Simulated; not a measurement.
# Course of a relaxation: LiB3

Recipe of this trial structure of LiB3: ordered superstructure of hcp (Pmm2, No. 25) (sublattice all; occupants of the shared sites, in ratio, B: 3, Li: 1). Lengths were set from tabulated atomic sizes, so they are only a guess.

```xyz
4
Lattice="2.9066 0.0000 0.0000 0.0000 4.7464 0.0000 0.0000 0.0000 5.0343" Properties=species:S:1:pos:R:3 pbc="T T T"
Li    0.0000    0.0000    1.6781
B     0.0000    2.3732    3.3562
B     1.4533    2.3732    0.8391
B     1.4533    0.0000    4.1953
```

Level of theory: DFT PBE, scalar-relativistic, plane waves, PAW. Cutoff 420 eV, Gaussian smearing, Γ-centred meshes. Cell and atoms relax first on a coarse mesh and then on a finer one. In between, the cell is made exact in the group found at 0.06 Å. In metals the finer mesh still leaves noise of several meV/atom or more. The steps can't lower the symmetry of their start. No spin polarisation.

Steps on the 6×4×4 mesh (4 atoms, 22 steps). The free energy counts from the last step; some steps are skipped; the plane-wave basis is renewed at times, which shifts energy and pressure.

| step | ΔF (meV/atom) | V (Å³/atom) | P (GPa) | largest force component (eV/Å) |
| --- | --- | --- | --- | --- |
| 1 | 2179.9 | 17.36 | -18.62 | 0.460 |
| 3 | 1584.9 | 13.33 | -25.16 | 1.194 |
| 4 | 1262.1 | 11.68 | -27.54 | 1.784 |
| 6 | 646.0 | 9.08 | -22.32 | 1.693 |
| 7 | 469.4 | 8.11 | -10.12 | 0.325 |
| 9 | 338.8 | 7.03 | 13.37 | 0.923 |
| 11 | 268.6 | 7.62 | 3.37 | 0.370 |
| 12 | 245.8 | 8.05 | 0.30 | 0.669 |
| 14 | 153.3 | 8.79 | 1.54 | 0.830 |
| 16 | 38.0 | 9.43 | -3.42 | 0.693 |
| 17 | 10.8 | 9.43 | -1.58 | 0.093 |
| 19 | -0.4 | 8.99 | 0.21 | 0.187 |
| 20 | -1.0 | 8.93 | 0.27 | 0.089 |
| 22 | 0.0 | 8.92 | -0.18 | 0.020 |

The relaxed structure, after a last relaxation on the converged mesh:

```
Li B
1.0
     2.90269    0.00000    0.00000
     0.00000    2.90269    0.00000
     0.00000    0.00000    4.15893
Li B
1 3
Direct
  0.00000 0.00000 0.33000
  0.00000 0.50000 0.82561
  0.50000 0.50000 0.01777
  0.50000 0.00000 0.82561
```

The symmetry goes from Pmm2 (No. 25) to P4mm (No. 99). The volume per atom shrinks by 49.5 %, from 17.4 to 8.8 Å³. The shortest distance goes from 2.91 Å (Li–B, B–B and Li–Li) to 1.66 Å (B–B). The energy falls by about 2.2 eV/atom (the start's value is from the coarse mesh). The end is written in a standard setting, so origin, axes and order of atoms can differ from the start's. Li is surrounded by 12 B at 2.43–2.55 Å and 4 Li at 2.90 Å; B on a site of symmetry 2mm has 2 B at 1.66 Å, 4 B at 2.05 Å and 4 Li at 2.52–2.55 Å; around B on a site of symmetry 4mm lie 4 B at 1.66 Å and 4 Li at 2.43 Å.

```yaml
Volume_per_atom: 8.76 Å³
Density: 1.87 g/cm³
Formation_energy: +0.40 eV/atom
Gap_on_the_16×16×12_mesh_of_the_4-atom_cell: 0 eV (a metal)
```

The zero of energy is the elements' standard structures at the same level; no fitted shifts are applied.

The last run used Gaussian smearing of 0.10 eV. Symmetry constrained the relaxation, so the result can be a saddle point. In all, the 4 runs took 84 s on 1 thread of Intel(R) Xeon(R) 6975P-C (Granite Rapids), on a shared host.
